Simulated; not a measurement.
These are results of DFT PBE, scalar-relativistic, plane waves, PAW, and for the lanthanide a 4f-in-core norm-conserving potential, in the program, not measurements. All cells share a 630 eV cutoff and Γ-centred k meshes spaced at most about 0.3 Å⁻¹ (about 0.25 or finer for metals, 2π included). No spin polarisation.

These are static total energies at zero pressure.

Two forms of Dy₅C were relaxed alike.

1.

Space group I4/m (No. 87). a = 8.113 Å, b = 8.113 Å, c = 5.008 Å, α = 90.00°, β = 90.00°, γ = 90.00°
| atom | site | symmetry | x | y | z |
| --- | --- | --- | --- | --- | --- |
| Dy | 8h | m.. | 0.7853 | 0.5847 | 0.5000 |
| Dy | 2b | 4/m.. | 0.0000 | 0.0000 | 0.5000 |
| C | 2a | 4/m.. | 0.0000 | 0.0000 | 0.0000 |

2.

Space group Immm (No. 71). a = 5.033 Å, b = 8.228 Å, c = 8.274 Å, α = 90.00°, β = 90.00°, γ = 90.00°
| atom | site | symmetry | x | y | z |
| --- | --- | --- | --- | --- | --- |
| Dy | 4g | m2m | 0.5000 | 0.2109 | 0.5000 |
| Dy | 4i | mm2 | 0.0000 | 0.0000 | 0.7118 |
| Dy | 2b | mmm | 0.5000 | 0.0000 | 0.0000 |
| C | 2a | mmm | 0.0000 | 0.0000 | 0.0000 |

Question: Which would you expect to be lower, and how large is the difference?

Answer: Cell 1 is lower, by 107 meV/atom. Cell 1 has space group I4/m (No. 87), 27.5 Å³/atom and no gap on its mesh; cell 2 has space group Immm (No. 71), 28.5 Å³/atom and no gap. Counting Dy atoms around C (those within 1.25 times the shortest such distance or 1.15 times the sum of covalent radii, 1.27 where that leaves under three), cell 1 and cell 2 both have C 6. The denser one is the lower, and pressure would at first widen the difference. Origin: cell 1, invented, then shaken at random and relaxed again; cell 2, invented.

Cells relaxed within their symmetry can be saddle points.

The lanthanide is trivalent by construction, without f bands, f moments or other valences.
